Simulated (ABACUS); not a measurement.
# TaSe2 in ABACUS: notebook

One sheet, TaSe2, is run at these levels: LDA, PBE, PBEsol, BLYP, AM05; tasks: single point.

Program: ABACUS 3.10.1. These are calculated values, not measurements. Logs are shortened: lines on timing, memory, paths and dates and some standing lists are left out, and cuts for length are marked.

### Step 1. The structure

The cell holds a sheet with vacuum, 3 atoms: a = 3.472 Å, b = 3.472 Å, c = 30.336 Å, α = 90.00°, β = 90.00°, γ = 120.00°.

The cell was built by a generator and needn't be a form met in nature.

### Step 2. Single point, LDA

Contents of INPUT:

```
INPUT_PARAMETERS
suffix              TaSe2
calculation         scf
basis_type          pw
pseudo_dir          ./
symmetry            1
dft_functional      pz
ecutwfc             87
pseudo_rcut         7
nspin               1
nbands              24
ks_solver           dav
smearing_method     fd
smearing_sigma      0.00367493
scf_thr             1e-08
scf_nmax            100
mixing_type         broyden
mixing_beta         0.3
cal_force           1
mixing_ndim         12
efield_flag         1
dip_cor_flag        1
efield_dir          2
efield_pos_max      0.97
efield_pos_dec      0.06
efield_amp          0
kpar                4
```

Contents of STRU:

```
ATOMIC_SPECIES
Ta 180.9479 Ta_ONCV_PBE-1.2.upf
Se 78.9710 Se_ONCV_PBE-1.2.upf

LATTICE_CONSTANT
1.8897261246

LATTICE_VECTORS
3.4717300000 0.0000000000 0.0000000000
-1.7358600000 3.0066000000 0.0000000000
0.0000000000 0.0000000000 30.3361900000

ATOMIC_POSITIONS
Direct

Ta
0.0
1
0.6666700000 0.3333300000 0.3006100000 1 1 1

Se
0.0
2
0.3333300000 0.6666700000 0.3558400000 1 1 1
0.3333300000 0.6666700000 0.2453700000 1 1 1
```

Contents of KPT:

```
K_POINTS
0
Gamma
9 9 1 0 0 0
```

Potentials or basis: SG15 ONCV 1.2 PBE, plane waves.

On the command line:

```sh
> OMP_NUM_THREADS=1 mpirun -np 4 abacus > log
```

running log:

```text
ABACUS v3.10.1

               Atomic-orbital Based Ab-initio Computation at UStc

 ------------------------------------------------------------------------------------

 READING GENERAL INFORMATION
                           global_out_dir = OUT.TaSe2/
                           global_in_card = INPUT
                               pseudo_dir = ./
                              orbital_dir =
                                    DSIZE = 4
                                    GSIZE = 1

 READING UNITCELL INFORMATION
                                    ntype = 2
                  lattice constant (Bohr) = 1.88973
              lattice constant (Angstrom) = 1

 READING ATOM TYPE 1
                               atom label = Ta
                      L=0, number of zeta = 1
                      L=1, number of zeta = 1
                      L=2, number of zeta = 1
             number of atom for this type = 1

 READING ATOM TYPE 2
                               atom label = Se
                      L=0, number of zeta = 1
                      L=1, number of zeta = 1
                      L=2, number of zeta = 1
             number of atom for this type = 2

                        TOTAL ATOM NUMBER = 3
DIRECT COORDINATES
    atom                   x                   y                   z     mag                  vx                  vy                  vz
taud_Ta1            0.6666700000        0.3333300000        0.3006100000  0.0000        0.0000000000        0.0000000000        0.0000000000
taud_Se1            0.3333300000        0.6666700000        0.3558400000  0.0000        0.0000000000        0.0000000000        0.0000000000
taud_Se2            0.3333300000        0.6666700000        0.2453700000  0.0000        0.0000000000        0.0000000000        0.0000000000

                          Volume (Bohr^3) = 2136.88
                             Volume (A^3) = 316.652

 Lattice vectors: (Cartesian coordinate: in unit of a_0)
             +3.47173                  +0                  +0
             -1.73586             +3.0066                  +0
                   +0                  +0            +30.3362
 Reciprocal vectors: (Cartesian coordinate: in unit of 2 pi/a_0)
            +0.288041             +0.1663                  -0
                   -0           +0.332602                  -0
                   +0                  -0          +0.0329639
 The esolver type has been set to : ksdft_pw

                PAO radial cut off (Bohr) = 7

 Read in pseudopotential file is Ta_ONCV_PBE-1.2.upf
                     pseudopotential type = NC
          exchange-correlation functional = PBE
                 nonlocal core correction = 0
                        valence electrons = 27
                                     lmax = 3
                           number of zeta = 0
                     number of projectors = 8
                           L of projector = 0
                           L of projector = 0
                           L of projector = 1
                           L of projector = 1
                           L of projector = 2
                           L of projector = 2
                           L of projector = 3
                           L of projector = 3
 XC functional updated to : pz
          exchange-correlation functional = PZ
                PAO radial cut off (Bohr) = 7

 Read in pseudopotential file is Se_ONCV_PBE-1.2.upf
                     pseudopotential type = NC
          exchange-correlation functional = PBE
                 nonlocal core correction = 0
                        valence electrons = 6
                                     lmax = 2
                           number of zeta = 0
                     number of projectors = 6
                           L of projector = 0
                           L of projector = 0
                           L of projector = 1
                           L of projector = 1
                           L of projector = 2
                           L of projector = 2
 XC functional updated to : pz
          exchange-correlation functional = PZ
     initial pseudo atomic orbital number = 0

 SETUP THE ELECTRONS NUMBER
            electron number of element Ta = 27
      total electron number of element Ta = 27
            electron number of element Se = 6
      total electron number of element Se = 12
            AUTOSET number of electrons:  = 39
                           occupied bands = 20
                                   NBANDS = 24
                                   NLOCAL = 27

%%%%%%%%%%%%%%%%%%%%%%%%%%%%%%%%%%%%%%%%%%%%%%%%%%%%%%%%%%%%%%%%%%%%%%%%%%%%%%%%%%%%%%%%%%%%%%%%%%%%%%%%%%
 Warning: the number of valence electrons in pseudopotential > 5 for Ta: [Xe] 4f14 5d3 6s2
 Pseudopotentials with additional electrons can yield (more) accurate outcomes, but may be less efficient.
 If you're confident that your chosen pseudopotential is appropriate, you can safely ignore this warning.
%%%%%%%%%%%%%%%%%%%%%%%%%%%%%%%%%%%%%%%%%%%%%%%%%%%%%%%%%%%%%%%%%%%%%%%%%%%%%%%%%%%%%%%%%%%%%%%%%%%%%%%%%%

 SETUP THE PLANE WAVE BASIS
 energy cutoff for charge/potential (unit:Ry) = 348
            fft grid for charge/potential = [ 40, 40, 360 ]
                        fft grid division = [ 1, 1, 1 ]
        big fft grid for charge/potential = [ 40, 40, 360 ]
                                     nbxx = 576000
                                     nrxx = 576000

 SETUP PLANE WAVES FOR CHARGE/POTENTIAL
                    number of plane waves = 234527
                         number of sticks = 1039

 PARALLEL PW FOR CHARGE/POTENTIAL
     PROC   COLUMNS(POT)             PW
        1           1039         234527
 --------------- sum -------------------
        1           1039         234527
                            number of |g| = 58808
                                  max |g| = 31.4779
                                  min |g| = 0

----------- Double Check Mixing Parameters Begin ------------
mixing_type: broyden
mixing_beta: 0.3
mixing_gg0: 1
mixing_gg0_min: 0.1
mixing_ndim: 12
----------- Double Check Mixing Parameters End ------------

 SETUP K-POINTS
                                    nspin = 1
                   Input type of k points = Monkhorst-Pack(Gamma)
                                   nkstot = 81
                               nkstot_ibz = 41
K-POINTS REDUCTION ACCORDING TO SYMMETRY
     IBZ    DIRECT_X    DIRECT_Y    DIRECT_Z  WEIGHT  ibz2bz
       1  0.00000000  0.00000000  0.00000000  0.0123       0
       2  0.11111111  0.00000000  0.00000000  0.0247       1
       3  0.22222222  0.00000000  0.00000000  0.0247       2
       4  0.33333333  0.00000000  0.00000000  0.0247       3
       5  0.44444444  0.00000000  0.00000000  0.0247       4
       6  0.00000000  0.11111111  0.00000000  0.0247       9
[... 22 lines left out ...]
      29  0.44444444 -0.33333333  0.00000000  0.0247      32
      30 -0.33333333  0.33333333  0.00000000  0.0247      33
[... 11 further k points ...]

                               nkstot now = 41
[... K-POINTS DIRECT COORDINATES: 41 rows ...]

           k-point number in this process = 11
       minimum distributed K point number = 10

[... K-POINTS CARTESIAN COORDINATES: 11 rows ...]

[... K-POINTS DIRECT COORDINATES: 11 rows ...]

 SETUP PLANE WAVES FOR WAVE FUNCTIONS
     energy cutoff for wavefunc (unit:Ry) = 87
              fft grid for wave functions = [ 40, 40, 360 ]
                    number of plane waves = 35011
                         number of sticks = 295

 PARALLEL PW FOR WAVE FUNCTIONS
     PROC   COLUMNS(POT)             PW
        1            295          35011
 --------------- sum -------------------
        1            295          35011

 SETUP NONLOCAL PSEUDOPOTENTIALS IN PLANE WAVE BASIS
 Ta non-local projectors:
 projector 1 L=0
 projector 2 L=0
 projector 3 L=1
 projector 4 L=1
 projector 5 L=2
 projector 6 L=2
 projector 7 L=3
 projector 8 L=3
 Se non-local projectors:
 projector 1 L=0
 projector 2 L=0
 projector 3 L=1
 projector 4 L=1
 projector 5 L=2
 projector 6 L=2
      TOTAL NUMBER OF NONLOCAL PROJECTORS = 68

 Init Non-Local PseudoPotential table :
 Init Non-Local-Pseudopotential done.

                                     npwx = 29326

 -------------------------------------------
 SELF-CONSISTENT
 -------------------------------------------

                                 init_chg = atomic

 Adding external electric field:
         Computed dipole along efield_dir = 2
                   Elec. dipole (Ry a.u.) = -2.62157
                     Ion dipole (Ry a.u.) = -2.62157
                   Total dipole (Ry a.u.) = -5.01855e-09
                 Potential amplitute (Ry) = 5.40874e-07
                      Total length (Bohr) = 53.8875

 PW ALGORITHM --------------- ION=   1  ELEC=   1--------------------------------

 Notice: Threshold on eigenvalues was too large.
 hsover_error=0.39 > DRHO=0.19264
 Origin diag ethr = 0.01
 New diag ethr = 0.000493948

 Adding external electric field:
         Computed dipole along efield_dir = 2
                   Elec. dipole (Ry a.u.) = -2.62159
                     Ion dipole (Ry a.u.) = -2.62157
                   Total dipole (Ry a.u.) = 2.18097e-05
                 Potential amplitute (Ry) = -0.00235054
                      Total length (Bohr) = 53.8875

 Density error is 0.175741924464
                          Error Threshold = 0.000493947961544
----------------------------------------------------------
     Energy           Rydberg                 eV
----------------------------------------------------------
 E_KohnSham     -533.9400637942      -7264.6272580841
 E_Harris       -545.3001259855      -7419.1888335208
 E_Fermi        -0.1265465666        -1.7217543684
----------------------------------------------------------
[... 251 lines left out ...]
 Density error is 6.0499448612e-09
                          Error Threshold = 3.27793357747e-11
----------------------------------------------------------
     Energy           Rydberg                 eV
----------------------------------------------------------
 E_KohnSham     -533.9552307535      -7264.8336151519
 E_KS(sigma->0) -533.9543722230      -7264.8219342460
 E_Harris       -533.9539865950      -7264.8166875078
 E_band         -56.4673382989       -768.2775517589
 E_one_elec     -4042.0768845745     -54995.2773843018
 E_Hartree      2024.3174940756      27542.2524805097
 E_xc           -48.0255790640       -653.4215250196
 E_Ewald        1531.8314558702      20841.6361754701
 E_entropy(-TS) -0.0017170609        -0.0233618119
 E_descf        0.0000000000         0.0000000000
 E_exx          0.0000000000         0.0000000000
 E_efield       0.0000000001         0.0000000015
 E_Fermi        -0.1370961324        -1.8652885738
----------------------------------------------------------

 charge density convergence is achieved
 final etot is -7264.8336152 eV
 EFERMI = -1.8652885738 eV

 STATE ENERGY(eV) AND OCCUPATIONS    NSPIN == 1
 1/11 kpoint (Cartesian) = 0.0000 0.0000 0.0000 (29247 pws)
       1       -69.8244      0.0246914
       2       -36.1803      0.0246914
       3       -36.1093      0.0246914
       4       -36.1093      0.0246914
       5       -21.1677      0.0246914
       6       -21.1424      0.0246914
[... 146 lines left out ...]
      23        1.32148    1.03200e-29
      24        1.68292    7.48621e-33

[... levels at 5 further k points ...]

Atomic forces are not shifted if gate_flag or efield_flag == true!

------------------------------------------------------------------------------------------
 TOTAL-FORCE (eV/Angstrom)
------------------------------------------------------------------------------------------
                       Ta1        -0.0003984553         0.0002736861         0.0074801403
                       Se1         0.0002002443        -0.0001227617        -0.6094646356
                       Se2         0.0002006293        -0.0001226779         0.6135903793
------------------------------------------------------------------------------------------

 --------------------------------------------
 !FINAL_ETOT_IS -7264.8336151519315536 eV
 --------------------------------------------
```

Run time: 4.8 min. Hardware: 4 MPI ranks of Intel Xeon Platinum 8488C (Sapphire Rapids), shared host; peak memory 2.2 GiB.

What came out:

| Quantity | Value |
| --- | --- |
| Free energy | -7264.8336 eV |
| Largest force | 0.614 eV/Å |
| Band gap on the k mesh | none (metal or under the smearing width) |

Forces on the atoms (eV/Å):
```
Ta   0.000  0.000  0.007
Se   0.000  0.000 -0.609
Se   0.000  0.000  0.614
```

Caveat: the potentials were made for another functional, which shifts forces and pressure. Spin-orbit coupling is left out, which matters for the levels of Ta.

### Step 3. Single point, PBE

INPUT: that of step 2 with these lines changed.

```diff
@@ -6,3 +6,3 @@
 symmetry            1
-dft_functional      pz
+dft_functional      pbe
 ecutwfc             87
```

STRU is that of step 2.

KPT is that of step 2.

Potentials or basis: SG15 ONCV 1.2 PBE, plane waves.

On the command line:

```sh
> OMP_NUM_THREADS=1 mpirun -np 4 abacus > log
```

Run time: 5 min. Hardware: 4 MPI ranks of Intel Xeon Platinum 8488C (Sapphire Rapids), shared host; peak memory 2.2 GiB.

Results (log left out):

- Free energy: -7274.4077 eV
- Largest force: 0.015 eV/Å
- Band gap on the k mesh: none (metal or under the smearing width)

Forces on the atoms (eV/Å):
```
Ta   0.000  0.000 -0.003
Se   0.000  0.000  0.015
Se   0.000  0.000 -0.012
```

Levels at points of the mesh, in eV from the Fermi level:
| k point | band 15 | band 16 | band 17 | band 18 | band 19 | band 20 | band 21 | band 22 | band 23 | band 24 |
| --- | --- | --- | --- | --- | --- | --- | --- | --- | --- | --- |
| (0.00, 0.00, 0.00) | -1.92 | -1.92 | -1.55 | -0.87 | -0.87 | 0.69 | 3.17 | 3.17 | 3.27 | 3.27 |

(Part 1 of 2 ends here.)
